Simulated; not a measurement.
# SrTe: the change of formation energy and pressure with volume per atom

Results calculated with an electronic-structure code, not measured. Plane-wave density functional theory, PAW datasets, Gaussian smearing 0.05 eV: one cell in which all forces lie under 0.002 eV/angstrom; stress (xx yy zz yz xz xy) and pressure positive in compression; site moments are of spin alone; formation energy from the elements run alike, uncorrected.

Cell of the first row (space group Pm-3m, No. 221):
```
cell vectors (Å)
   4.0224     0.0000     0.0000
   0.0000     4.0224     0.0000
   0.0000     0.0000     4.0224
atoms (fractions of the cell vectors)
Sr  0.00000  0.00000  0.00000
Te  0.50000  0.50000  0.50000
```

Settings of every row: paw set soft_2; functional r2SCAN; spin treatment none; moment partition spheres; spin axis none; wave cutoff 500 eV; k mesh 8x8x8; SCF start atoms; lower state search light; symmetry use detected.

Atom first moment, atom hubbard u: 0 on all atoms.

Limits: no spin-orbit coupling, which can matter with elements this heavy; the cell comes from a prototype or a list of computed structures and needn't be the stable phase.

| row | volume per atom (Å³) | formation energy (eV per atom) | pressure (GPa) | energy above relaxed cell (meV per atom) |
| --- | --- | --- | --- | --- |
| 1 | 32.54 | -1.7693 | 1.698 | 6.94 |
| 2 | 33.218 | ? | ? | ? |
| 3 | 33.896 | -1.7763 | 0.000 | 0 |
| 4 | 34.018 | -1.7762 | -0.136 | 0.05 |
| 5 | 34.155 | -1.776 | -0.286 | 0.23 |
| 6 | 34.574 | -1.7747 | -0.725 | 1.56 |
| 7 | 35.252 | -1.7702 | -1.379 | 6.03 |
| 8 | 36.269 | -1.7587 | -2.240 | 17.59 |

Question: what formation energy and pressure should row 2 give?

Worked fit of formation energy. Take u = (V_r/V)^(2/3) − 1 with V_r = 34.155 Å³ an atom, which is twice the finite (Eulerian) strain; such expansions in the strain, on which the Birch-Murnaghan equation of state is built, carry the rest volume and the bulk modulus. The shown rows have u = 0.03282, 0.00509, 0.00268, 0, -0.0081, -0.02085, -0.03925. Least squares give formation energy = −1.77602 − 0.0899 × u + 8.965 × u² eV per atom; a straight line predicts inner rows, each left out in turn, worse (root mean square 0.0039 against 4.4e-05 eV per atom). The rows lie off it by 0.0000, -0.0001, 0.0000, 0.0000, 0.0000, 0.0000, 0.0000. The withheld row has u = 0.01872, so the fit gives −1.77602 − 0.0899 × (0.01872) + 8.965 × (0.01872)² = -1.7746 eV per atom.

The calculation gave -1.7746 eV per atom. The fit meets it to the printed digit.

Worked fit of pressure. Take u = (V_r/V)^(2/3) − 1 with V_r = 34.155 Å³ an atom, which is twice the finite (Eulerian) strain; such expansions in the strain, on which the Birch-Murnaghan equation of state is built, carry the rest volume and the bulk modulus. The shown rows have u = 0.03282, 0.00509, 0.00268, 0, -0.0081, -0.02085, -0.03925. Least squares give pressure = −0.2859 + 55.467 × u + 148.53 × u² + 97 × u³ GPa; a parabola predicts inner rows, each left out in turn, worse (root mean square 0.0012 against 0.00066 GPa). All shown rows lie on it to the printed digit. The pressure vanishes at u = 0.0051, or V = 33.9 Å³ an atom, and there the bulk modulus at fixed shape and fractions is B = −V dP/dV = (2/3)(1 + u) dP/du = 38.2 GPa. The withheld row has u = 0.01872, so the fit gives −0.2859 + 55.467 × (0.01872) + 148.53 × (0.01872)² + 97 × (0.01872)³ = 0.805 GPa.

The calculation gave 0.805 GPa. The fit meets it to the printed digit.

The other values of row 2: energy above relaxed cell 1.67 meV per atom.

Cost: 8 timed runs behind this (r2SCAN single point; inputs of 2 atoms) needed 5.4 to 7.2 s of wall time each (median 5.5 s), on 2 threads (processor not recorded). Launch command: `dft run input.yaml --threads 2 --pin off --max-ram 2662MiB --backend cpu --events-out ev --progress --plain --runs-dir out`. The program was a development build.
